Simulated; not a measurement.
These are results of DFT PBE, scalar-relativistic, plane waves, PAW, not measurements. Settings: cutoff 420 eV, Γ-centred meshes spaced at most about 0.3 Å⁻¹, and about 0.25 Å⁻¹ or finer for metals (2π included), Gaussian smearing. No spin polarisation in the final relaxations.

Temperature and zero-point effects are left out.

Two forms of TaSi₂ were relaxed alike.

A.

```xyz
6
Lattice="4.5914 0.0000 0.0000 -2.2957 3.9763 0.0000 0.0000 0.0000 5.0482" Properties=species:S:1:pos:R:3 pbc="T T T"
Ta    0.0000    2.6509    1.2621
Ta    2.2957    1.3254    3.7862
Si    0.0000    2.6509    3.7862
Si    2.2957    1.3254    1.2621
Si    0.0000    0.0000    0.0000
Si    0.0000    0.0000    2.5241
```

B.

```xyz
3
Lattice="1.8038 1.0414 4.3504 -1.8038 1.0414 4.3504 0.0000 -2.0829 4.3504" Properties=species:S:1:pos:R:3 pbc="T T T"
Ta    0.0000    0.0000    6.5256
Si    0.0000    0.0000    3.7717
Si    0.0000    0.0000    9.2795
```

Problem. Which is lower in energy, and by how much?

Solution. B is lower, by 287 meV/atom. A has the Ni2In type, space group P6_3/mmc (No. 194), 15.4 Å³/atom and no gap on its mesh; B has space group R-3m (No. 166), 16.3 Å³/atom and no gap. Counting Si atoms around Ta (those within 1.25 times the shortest such distance or 1.15 times the sum of covalent radii, 1.27 where that leaves under three; a plus sign parts nearer from farther groups), A has Ta 5+6 and B has Ta 8. A holds Si–Si chains (shortest 2.52 Å); B holds Si–Si nets (shortest 2.38 Å). The lower one is the more open, so pressure narrows the difference. In A, Ta is surrounded by 5 Si at 2.52–2.65 Å and 6 Si at 2.94 Å; Si on a site of symmetry -6m2 is surrounded by 5 Ta at 2.52–2.65 Å and 6 Si at 2.94 Å; Si on a site of symmetry -3m has 2 Si at 2.52 Å, 6 Si at 2.94 Å and 6 Ta at 2.94 Å. In B, around Ta lie 8 Si at 2.62–2.75 Å; around Si lie 3 Si at 2.38 Å and 4 Ta at 2.62–2.75 Å. Both come from invented guesses. The part of the Crystallography Open Database at hand lists TaSi2 in space groups No. 180, 181; no cell shown has one of them.

These runs have no spin–orbit coupling, which can matter for Ta. A magnetic state wasn't ruled out in cells without spin, among them R-3m. Cells relaxed within their symmetry can be saddle points.

The preference for B, by 287 meV/atom, probably reflects how well each framework accommodates Si–Si and Ta–Si bonding together. Its buckled nets, reminiscent of the silicon layers in CaSi₂, have contacts of 2.38 Å, close to a normal Si–Si single bond, while each Si also binds to Ta. In A, symmetry ties the Si–Si spacing along the chains to the axial Ta–Si distance, both being half the c axis. The resulting 2.52 Å is long for a Si–Si bond yet short for Ta–Si, so neither contact can relax without straining the other. A's denser packing and larger number of Ta neighbours evidently don't make up for this, as many of those neighbours are distant.

The absence of a gap in both forms fits a transition-metal disilicide, where Ta d states mix with Si p states around the Fermi level. The energy difference ranks these two frameworks only; it doesn't show that B can compete with the known TaSi₂ structure, which is built from stacked, nearly close-packed layers containing both elements.

Timing: of two of the runs behind this (PBE cell relaxation; inputs of 3 to 6 atoms), the shorter took 78 s of wall time and the longer 2.3 min, on one thread of Arm Neoverse V2. Launch command: `dft run input.yaml --threads 1 --pin off --max-ram 2560MiB --backend cpu --events-out ev --progress --plain --runs-dir out`. The hosts were shared with other jobs. The program was a development build.
